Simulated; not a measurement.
**SrCu2As2 (I4/mmm): equation of state**

One table from this session's results is given with a row withheld; the runs are named, their logs left out.

Program: an electronic-structure code. Level of theory: DFT PBE, scalar-relativistic, plane waves, PAW. These are calculated values, not measurements.

**The system as given**

It takes space group I4/mmm (No. 139, tetragonal). Conventional cell: a = 4.201 Å, b = 4.201 Å, c = 11.012 Å, α = 90.00°, β = 90.00°, γ = 90.00°. Around Sr (site symmetry 4/mmm) lie 8 As at 3.29 Å and 8 Cu at 3.46 Å. Around Cu (site symmetry -4m2) lie 4 As at 2.49 Å. As (site symmetry 4mm) has 4 Cu at 2.49 Å and 1 As at 2.85 Å and 4 Sr at 3.29 Å as nearest neighbours.

As a file:

```
CELL_PARAMETERS angstrom
-2.10065 2.10065 5.50623
2.10065 -2.10065 5.50623
2.10065 2.10065 -5.50623
ATOMIC_POSITIONS crystal
Sr 0.00000 0.00000 0.00000
Cu 0.75000 0.25000 0.50000
Cu 0.25000 0.75000 0.50000
As 0.37080 0.37080 0.00000
As 0.62920 0.62920 0.00000
```

An earlier run at PBE left this cell at 19.438 Å³/atom and 0.00 GPa (14×14×14 mesh).

Volume factors to run: 0.980, 1.020, 0.960, 1.040.

The first run:

Contents of input.yaml:

```yaml
crystal:
  lattice:
    - [-2.0865463835, 2.0865463835, 5.4692728146]
    - [2.0865463835, -2.0865463835, 5.4692728146]
    - [2.0865463835, 2.0865463835, -5.4692728146]
  atoms:
    - { symbol: Sr, position: [0.0, 0.0, 0.0] }
    - { symbol: Cu, position: [0.75, 0.25, 0.5] }
    - { symbol: Cu, position: [0.25, 0.75, 0.5] }
    - { symbol: As, position: [0.3707971576, 0.3707971576, 0.0] }
    - { symbol: As, position: [0.6292028424, 0.6292028424, 0.0] }
basis:
  ecutwfc: 420
  ecutrho_ratio: 4
kpoints:
  mp_grid: { grid: [14, 14, 14] }
hamiltonian:
  xc: pbe
scf:
  occupations: { method: gaussian, width: 0.05 }
output:
  forces: true
  stress: true
  eigenvalues: true
relax:
  f_tol: 0.01
  max_steps: 40
  cell: { stress_tol: 0.1, fix: [volume] }
```

On the command line:

```sh
$ dft run input.yaml --threads 4 --pin off --max-ram 10240MiB --backend cpu --events-out ev --progress --plain --runs-dir out
```

Steps of the session up to this table: Scaling the volume by 0.980; At 1.020 of the relaxed volume; Scaling the volume by 0.960; At 1.040 of the relaxed volume.

One of the session's tables, all rows but one given; the rest of the session is left out.

It belongs to the step «Energy and pressure against volume». 

| volume (Å³/atom) | energy (meV/atom) | pressure (GPa) |
| --- | --- | --- |
| 18.660 | 6.97 | 2.98 |
| 19.049 | ? | ? |
| 19.438 | 0.00 | 0.00 |
| 19.827 | 1.52 | -1.24 |
| 20.215 | 5.85 | -2.32 |

Q: Estimate the row for volume (Å³/atom) = 19.049 from the others.

Worked estimate for «energy (meV/atom)». A straight line through the neighbours (18.660, 6.97) and (19.438, 0.00) gives 6.97 + (0.00 − 6.97) × (19.049 − 18.660) / (19.438 − 18.660) = 3.48; a parabola fitted to 3 rows on both sides gives 1.82.

The run gave: energy (meV/atom): 1.68; pressure (GPa): 1.41. In «energy (meV/atom)» the line misses by +1.80 and the parabola by +0.14.

Wall-clock times with 5 atoms in the input, where recorded: PBE fixed-volume relaxation (4 runs), 56 to 62 s each; PBE single point, 76 s. They ran on 4 threads of Arm Neoverse V2. Each time covers all that its run computed. The hosts were shared, so the times are rough. The program was a development build.
